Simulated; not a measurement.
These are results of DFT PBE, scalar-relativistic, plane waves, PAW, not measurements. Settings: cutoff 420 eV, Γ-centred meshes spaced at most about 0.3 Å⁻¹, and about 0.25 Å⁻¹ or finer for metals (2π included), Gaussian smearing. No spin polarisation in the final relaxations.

These are static total energies at zero pressure. All come from trial cells, and lower structures may exist.

Task: Order these relaxed structures of Al3NiPd2 by energy, lowest first, with the energy over the lowest of them.
A.

```
CELL_PARAMETERS angstrom
4.27108 0.00000 0.00000
-2.13554 3.69886 0.00000
0.00000 0.00000 5.24303
ATOMIC_POSITIONS crystal
Al 0.66667 0.33333 0.84415
Al 0.33333 0.66667 0.15585
Al 0.00000 0.00000 0.50000
Ni 0.00000 0.00000 0.00000
Pd 0.33333 0.66667 0.66755
Pd 0.66667 0.33333 0.33245
```

B.

```
CELL_PARAMETERS angstrom
2.99401 0.00000 0.00000
0.00000 2.99401 0.00000
0.00000 0.00000 9.20930
ATOMIC_POSITIONS crystal
Al 0.50000 0.50000 0.65101
Al 0.50000 0.50000 0.34899
Al 0.50000 0.50000 0.00000
Ni 0.00000 0.00000 0.50000
Pd 0.00000 0.00000 0.82593
Pd 0.00000 0.00000 0.17407
```

Result: B (0 meV/atom), A (17 meV/atom). Forms: B P4/mmm; A P-3m1. Counting all near atoms (those within 1.25 times the shortest distance at each site; a plus sign parts nearer from farther groups; a slash parts the counts of unlike sites): B has Al 13/8+6, Ni 8+6, Pd 8+6; A has Al 8+6, Ni 8+6, Pd 8+6.

Trial moments died out on the coarse mesh in P4/mmm and P-3m1; another magnetic start might hold. With atoms moved at random, P-3m1 came back. Other cells relaxed within their symmetry can be saddle points. Some types were kept out of the candidates beforehand, so the set may lack a known form.

Wall times with 6 atoms in the input, where recorded: PBE single point (2 runs), 7.2 to 8 s each; PBE cell relaxation (2 runs), 54 to 56 s each. They ran on one thread of Intel Xeon 6975P-C (Granite Rapids). Launch command: `dft run input.yaml --threads 1 --pin off --max-ram 2560MiB --backend cpu --events-out ev --progress --plain --runs-dir out`. Each time covers all that its run computed. The hosts were shared, so the times are rough. The program was a development build.
